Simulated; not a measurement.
**A N vacancy in wurtzite GaN, 95 atoms, charge +2**

All numbers come from an electronic-structure code (PAW, plane waves, no spin–orbit coupling) at the single k point (¼, ¼, ¼) without its symmetry partners. The atoms were relaxed with PBEsol in a fixed cell; other functionals are single points on those atoms unless said otherwise. The valence top and gap of the host come from its small cell on a dense mesh, with the band extrema sought between the mesh points, lined up by the mean potential, PBEsol gap 1.87 eV, HSE06 (atoms relaxed with HSE06) gap 3.19 eV. The charge correction uses an assumed dielectric constant of 9.5.

Cell: a = 9.548 Å, b = 11.025 Å, c = 10.371 Å, α = 90.00°, β = 90.00°, γ = 90.00°.

Nearest atoms after relaxation, from the placed atom (for vacancies from the middle of the vacant sites): Ga at 2.12 Å, Ga at 2.12 Å, Ga at 2.13 Å, Ga at 2.19 Å, N at 3.17 Å, N at 3.17 Å, N at 3.18 Å, N at 3.18 Å.

Chemical potentials μ are those of reference phases of the elements at zero temperature by the same functional (the usual solids, diamond for C, grey Sn, and the molecules H2, N2, O2, F2, Cl2, Br2 and S8).

```csv
functional,E(defect) − E(host) − Σ nμ + q·E_VBM (eV),monopole (eV),alignment (eV),formation energy at E_F = VBM (eV),moment (μB),"wall time, shared host"
PBEsol,1.57,0.83,-0.32,2.08,1.0,18 s on NVIDIA GB300 (relaxation)
HSE06 (atoms relaxed with HSE06),0.18,0.83,-0.30,0.71,1.0,2.5 min on NVIDIA GB300 (relaxation)
```

HSE06 (atoms relaxed with HSE06) one-electron levels near the gap (the ten most localised at most), from the host's valence top, not corrected for the charge's images:

| level (eV) | spin | filling | atoms sharing it | element of the atom with most weight |
| --- | --- | --- | --- | --- |
| -0.20 | up | 1.00 | 51.2 | spread |
| -0.19 | down | 1.00 | 51.8 | spread |
| -0.11 | up | 1.00 | 50.9 | spread |
| -0.10 | down | 1.00 | 51.6 | spread |
| 0.53 | up | 1.00 | 14.1 | Ga |
| 1.89 | down | 0.00 | 12.1 | Ga |

All elements are taken at their own reference at once; growth conditions shift these energies, within the limits that competing phases set.

One k point and a cell of this size can leave errors of several tenths of an eV in such numbers.
